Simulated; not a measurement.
An input:

```yaml
crystal:
  lattice:
    - [5.8041320033, 0.0, 0.0]
    - [-2.9020660016, 5.0265257618, 0.0]
    - [0.0, 0.0, 3.6225013393]
  atoms:
    - { symbol: "Y", position: [1.0, 0.0, 1.0] }
    - { symbol: "Y", position: [0.3333333333, 0.6666666667, 0.5] }
    - { symbol: "Y", position: [0.6666666667, 0.3333333333, 0.5] }
hamiltonian:
  xc: rpbe
  pseudopotentials:
    kind: paw
    paw:
      "Y": "pseudopotentials/Y.paw"
basis:
  ecutwfc: 420
  fft_grid_basis: typed
kpoints:
  mp_grid: { grid: [7, 7, 10], shift: [0, 0, 0] }
magnetization:
  spin_polarized: false
scf:
  occupations: { method: fermi_dirac, width: 0.1 }
  lower_state_search: "off"
output:
  stress: true
  write_density: true
  write_potential: true
  elf: true
  volumetric_format: npy
```

and its output:

```
Engine: dft, x86_64-unknown-linux-gnu
Pseudopotentials: kind: paw
Pseudopotential: Y, paw, valence charge 11, recommended cutoff 420 eV (normal) 
Functional definition: RPBE
  parameter kappa = 0.804
  parameter beta = 0.06672455060314922
  exchange = rpbe_x(kappa = kappa, mu = beta*pi^2/3)
  correlation = pbe_c(beta = beta)
Crystal: 3 atoms, lattice volume = 105.685 Å³
Basis set: ecut = 420 eV, 2089 PW (Γ)
Bands: 21, of which v1, the nominal top of the filled ones, is band 17 counted from 1 (16 counted from 0)
Symmetry: 24 space group operations
Space group: P6/mmm (ITA 191), of the structure as read, at distance tolerance 4.7e-5 Å
k-points: 48 of 490
Non-local potential: Y, projectors of the file, l = 0: 3, l = 1: 2, l = 2: 2, l = 3: 1
PAW form: soft (Blöchl's): semilocal exchange-correlation on the pseudo side does not see the compensation charge
PAW frozen core: Y, regenerated for the run's functional, and the local potential with it (the file was generated under x = pbe(κ = 0.804, μ = 0.2195149727645171), c = pbe(β = 0.06672455060314922))
PAW one-centre angular grid: Y, 590 points (default); XC on 64 Gauss nodes
Initial density: superposition of atomic densities (neutral atoms: chi_scale 0, normalization atom), corrected by the library's trained network
Initial wavefunctions: pseudopotential atomic-orbital guess
Functional: x = rpbe, c = pbe(β = 0.06672455060314922)
SCF iter   1: F=—  HF=-11566.275639 eV  |F-HF|=—  |Δ(HF+E_count)|=         —  Δρ=3.14e-3  dr2=1.03e-2  ethr=1.77e-3  ⟨swp⟩=4.3  Hψ=4183  notcnv=0
SCF iter   2: F=—  HF=-11566.277202 eV  |F-HF|=—  |Δ(HF+E_count)|=   1.56e-3  Δρ=1.95e-3  dr2=3.83e-3  ethr=3.12e-5  ⟨swp⟩=2.0  Hψ=1874  notcnv=0
SCF iter   3: F=—  HF=-11566.278918 eV  |F-HF|=—  |Δ(HF+E_count)|=   1.72e-3  Δρ=3.78e-4  dr2=2.10e-4  ethr=1.16e-5  ⟨swp⟩=2.9  Hψ=1744  notcnv=0
SCF iter   4: F=—  HF=-11566.278924 eV  |F-HF|=—  |Δ(HF+E_count)|=   6.69e-6  Δρ=8.22e-5  dr2=4.35e-6  ethr=6.38e-7  ⟨swp⟩=2.4  Hψ=1496  notcnv=0
SCF iter   5: F=—  HF=-11566.278927 eV  |F-HF|=—  |Δ(HF+E_count)|=   2.24e-6  Δρ=1.26e-5  dr2=1.35e-7  ethr=1.32e-8  ⟨swp⟩=2.1  Hψ=1369  notcnv=0
SCF iter   6: F=-11566.278927 eV  HF=-11566.278927 eV  |F-HF|=2.11e-9  |Δ(HF+E_count)|=   1.56e-7  Δρ=2.85e-6  dr2=9.38e-9  ethr=3.03e-10  ⟨swp⟩=8.4  Hψ=6441  notcnv=0
SCF 1 converged in 6 iterations: F = -11566.278927 eV  dr2 = 9.38e-9
SCF converged after 6 iterations
Free energy (F): -11566.278927 eV
Harris-Foulkes:  -11566.278927 eV  (|F-HF|=2.11e-9)
Internal energy: -11566.076000 eV  (E = F + TS)
E sigma→0 (E₀):  -11566.177463 eV
Entropy (-TS):   -0.202927 eV (-67.642 meV/atom)
Fermi energy:    8.626166 eV
--- Per-component energies (eV) ---
  E_band       = -393.827348
  E_kinetic    = 909.876148
  E_local      = -1922.638654  (includes V_loc(G=0)·N_el)
  E_nonlocal   = 147.240171
  E_hartree    = 611.133107
  E_xc         = -518.549612
  E_vxc        = -593.490393  (∫ρ·V_xc dr)
  E_paw        = -8494.682016  (= ΣΔE_a)
  E_vpaw       = -157.078843  (= ΣTr[D̂ρ^β])
  E_aug_tail   = 0.000010  (compensation charges beyond the density's cutoff)
  E_ewald      = -2298.239417
  E_core_change = -0.215738  (= ΣΔE_core)
  E_smearing   = -0.202927  (= −TS)
  E_closure    = 0.000000  (closes the sum)
  Σ components = -11566.278927   (vs F -11566.278927, Δ=0.00e0)
--- Stress (GPa, compression-positive) ---
       -1.396672       0.000000       0.000000
       -0.000000      -1.396672       0.000000
        0.000000       0.000000      -1.280588
  P = ⅓ Tr σ = -1.3580 GPa (-13.580 kbar)
--- Band table (eV; the first three rows and the last of 48) ---
  k-point 0: bands = ["-34.2753", "-34.2052", "-34.1969", "-14.4088", "-14.4088", "-14.2504", "-14.2504", "-14.1444", "-14.0477", "-13.9926", "-13.9912", "-13.9912", "4.1531", "7.7715", "8.6283", "8.6283", "8.6789", "8.6789", "9.0713", "10.2832", "10.8908"]
  k-point 1: bands = ["-34.2729", "-34.2041", "-34.1952", "-14.4057", "-14.4057", "-14.2433", "-14.2433", "-14.1688", "-14.0713", "-14.0197", "-13.9936", "-13.9936", "4.3065", "7.9121", "8.5760", "8.5760", "8.5844", "8.5844", "9.3181", "10.4446", "10.7338"]
  k-point 2: bands = ["-34.2668", "-34.2011", "-34.1908", "-14.3976", "-14.3976", "-14.2321", "-14.2236", "-14.2236", "-14.1327", "-14.0900", "-14.0007", "-14.0007", "4.7457", "8.2219", "8.3360", "8.3360", "8.4373", "8.4373", "10.0390", "10.5832", "10.5832"]
  k-point 47: bands = ["-34.2214", "-34.2083", "-34.1936", "-14.4705", "-14.3844", "-14.3526", "-14.2439", "-14.2283", "-14.1547", "-14.1394", "-14.1264", "-13.9879", "7.0973", "7.5915", "8.1705", "8.2076", "8.3153", "8.4389", "9.5710", "10.1857", "10.2347"]
```

Run time: the RPBE equation of state behind this (3 atoms in its input) took 4.8 s on 2 threads of Intel Xeon Platinum 8259CL (Skylake/Cascade Lake). The host was shared with other jobs. The program was a development build.
